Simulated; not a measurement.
**What a trial cell of BeSe2 relaxes into**

Computed with DFT PBE, scalar-relativistic, plane waves, PAW. Cutoff 420 eV, Gaussian smearing, Γ-centred meshes. Cell and atoms relax first on a coarse mesh, the cell is then made exact in the group found at 0.06 to 0.08 Å, and last on a converged mesh; the steps can't lower the symmetry of their start. No spin polarisation.

The guess for BeSe2 was proposed by analogy with related compounds (Ibam, No. 72). Its size is a guess.

```yaml
crystal:
  lattice:
    - [-2.70000, 4.30000, 2.60000]
    - [2.70000, -4.30000, 2.60000]
    - [2.70000, 4.30000, -2.60000]
  atoms:
    - { symbol: Be, position: [0.25000, 0.25000, 0.00000] }
    - { symbol: Be, position: [0.75000, 0.75000, 0.00000] }
    - { symbol: Se, position: [0.13700, 0.24000, 0.37700] }
    - { symbol: Se, position: [0.63700, 0.26000, 0.89700] }
    - { symbol: Se, position: [0.36300, 0.74000, 0.10300] }
    - { symbol: Se, position: [0.86300, 0.76000, 0.62300] }
```

Formation energies are uncorrected and refer to the elements' standard structures at the same level.

Problem. Which structure results?

Solution. The symmetry stays Ibam (No. 72). The volume per atom shrinks by 1.8 %, from 20.1 to 19.8 Å³. The shortest distance goes from 2.18 Å (Be–Se) to 2.28 Å (Be–Se). Conventional cell: a = 4.153 Å, b = 9.118 Å, c = 6.260 Å. Be has 4 Se at 2.28 Å; Se is surrounded by 2 Be at 2.28 Å and 1 Se at 2.50 Å.

```cif
data_structure
_symmetry_space_group_name_H-M 'Ibam'
_symmetry_Int_Tables_number 72
_cell_length_a 4.1531
_cell_length_b 9.1179
_cell_length_c 6.2597
_cell_angle_alpha 90.000
_cell_angle_beta 90.000
_cell_angle_gamma 90.000
_cell_volume 237.04
loop_
_atom_site_label
_atom_site_type_symbol
_atom_site_symmetry_multiplicity
_atom_site_Wyckoff_symbol
_atom_site_fract_x
_atom_site_fract_y
_atom_site_fract_z
_atom_site_occupancy
Be1 Be 4 a 0.50000 0.50000 0.75000 1
Se1 Se 8 j 0.31923 0.10939 0.00000 1
```

Problem. How does it come out in energy, and is it a metal?

Solution. The formation energy is −0.361 eV/atom and the gap on the 8×8×8 mesh of the 6-atom cell is 0.69 eV.

The last run used Gaussian smearing of 0.02 eV. Weakly bound directions are ill-defined at this level, which has no dispersion term. Kohn–Sham gaps at this level usually fall short of measured ones. The reference form of Se is held partly by dispersion forces, which this level lacks. A later test with randomly moved atoms came back to the same energy, though modes that don't fit the test's cell weren't probed. Another cell of the same search, in P4/nmm, lies 30 meV/atom lower, so this cell isn't the stable form at this level.

Timing: 3 of the runs behind this (PBE cell relaxation; inputs of 6 atoms) needed 34 s to 2.1 min of wall time each, on one thread of AMD EPYC 7R43 (Zen 3). Launch command: `dft run input.yaml --threads 1 --pin off --max-ram 2560MiB --backend cpu --events-out ev --progress --plain --runs-dir out`. The hosts were shared with other jobs. The program was a development build.
